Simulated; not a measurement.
## SrAgSn: single run

The input file (plane waves):

```yaml
crystal:
  lattice:
    - [4.88582155, -0.03340412, 0.0362885]
    - [-2.47183892, 4.17308206, -0.02642287]
    - [0.06310977, -0.01662533, 8.49098374]
  atoms:
    - { symbol: Sr, position: [0.02209, 0.991679, 0.009531] }
    - { symbol: Sr, position: [0.022479, 0.028091, 0.492074] }
    - { symbol: Ag, position: [0.348623, 0.671554, 0.252293] }
    - { symbol: Ag, position: [0.663742, 0.337696, 0.784128] }
    - { symbol: Sn, position: [0.342245, 0.692092, 0.770117] }
    - { symbol: Sn, position: [0.687698, 0.364407, 0.254653] }
kpoints:
  mp_grid: { grid: [4, 4, 2], shift: [0.5, 0.0, 0.0] }
magnetization:
  spin_polarized: false
scf:
  occupations: { method: fermi_dirac }
hamiltonian:
  pseudopotentials: { kind: paw }
  xc: r2scan
basis:
  ecutwfc: 500
  ecutrho_ratio: 6
output:
  forces: true
  stress: true
  eigenvalues: true
```

Launch command:

```bash
dft run input.yaml --threads 1 --pin off --max-ram 2560MiB --backend cpu --events-out ev --progress --plain --runs-dir out
```

Origin of the cell: a known structure type with other elements, at an estimated volume, so it need not be a known compound.

The smearing width isn't typed, so it takes its default of 0.1 eV.

Output (shortened):

```
SCF iter   1: F=—  HF=-34398.244791 eV  Δρ=6.56e-3  dr2=1.11e-1  dr2_τ=1.73e-2  defer=12
SCF iter   2: F=—  HF=-34398.327293 eV  Δρ=3.19e-3  dr2=2.52e-2  dr2_τ=1.42e-3  defer=27
SCF iter   3: F=—  HF=-34398.324764 eV  Δρ=1.49e-3  dr2=9.27e-3  dr2_τ=1.72e-4  defer=27
SCF iter   4: F=—  HF=-34398.323414 eV  Δρ=5.15e-4  dr2=7.83e-4  dr2_τ=1.59e-5  defer=27
SCF iter   5: F=—  HF=-34398.323408 eV  Δρ=1.34e-4  dr2=4.49e-5  dr2_τ=2.42e-6  defer=27
SCF iter   6: F=—  HF=-34398.323615 eV  Δρ=4.55e-5  dr2=6.61e-6  dr2_τ=1.18e-7  defer=27
SCF iter   7: F=—  HF=-34398.323616 eV  Δρ=1.81e-5  dr2=1.52e-6  dr2_τ=3.94e-8  defer=27
SCF iter   8: F=—  HF=-34398.323616 eV  Δρ=1.23e-5  dr2=3.83e-7  dr2_τ=1.75e-8  defer=27
SCF iter   9: F=-34398.323616 eV  HF=-34398.323616 eV  Δρ=4.04e-6  dr2=4.39e-8  dr2_τ=3.40e-9
SCF 1 converged in 9 iterations: F = -34398.323616 eV  dr2 = 4.39e-8
SCF converged after 9 iterations
Free energy (F): -34398.323616 eV
Harris-Foulkes:  -34398.323616 eV  (|F-HF|=4.13e-9)
Internal energy: -34398.178574 eV  (E = F + TS)
E sigma→0 (E₀):  -34398.251095 eV
Entropy (-TS):   -0.145042 eV (-24.174 meV/atom)
Fermi energy:    9.579530 eV
--- Per-component energies (eV) ---
  E_band       = -1170.778604
  E_kinetic    = 1920.016181
  E_local      = -9985.776325  (includes V_loc(G=0)·N_el)
  E_nonlocal   = 497.351930
  E_hartree    = 4542.523240
  E_xc         = -1432.249040
  E_vxc        = -1090.584253  (∫ρ·V_xc dr)
  E_paw        = -21595.785877  (= ΣΔE_a)
  E_vpaw       = -1667.987762  (= ΣTr[D̂ρ^β])
  E_aug_tail   = -0.000021  (compensation charges beyond the density's cutoff)
  E_vtau       = 71.163880  (kinetic-family band-sum trace: ∫τ·v_τ [+ j·A + Jᵃ·Aᵃ] dr)
  E_ewald      = -8344.418607
  E_core_change = 0.159945  (= ΣΔE_core)
  E_smearing   = -0.145042  (= −TS)
  Σ components = -34398.323616   (vs F -34398.323616, Δ=0.00e0)
--- Forces (eV/Å), atoms counted from 1 ---
  atom   1  Sr    -0.422563     0.425350     0.115055
  atom   2  Sr    -0.081613    -0.035685     0.596154
  atom   3  Ag    -0.132566     0.293374    -0.048502
  atom   4  Ag     0.040784     0.428517    -0.258443
  atom   5  Sn     0.350393    -0.594117    -0.309304
  atom   6  Sn     0.245564    -0.517403    -0.094978
  max |Σ_I F_I| component: 3.59e-5 eV/Å
--- Stress (GPa, compression-positive) ---
       -0.652307       0.628106      -0.642108
        0.628106       0.516629       0.027911
       -0.642108       0.027911       0.815611
  P = ⅓ Tr σ = 0.2266 GPa (2.266 kbar)
```

Caveats: the k mesh is coarse if the cell is a metal.

Time: 38 s on 1 thread of Intel(R) Xeon(R) Platinum 8488C (Sapphire Rapids) (shared host), peak memory 1.2 GiB, from the program's own first density.
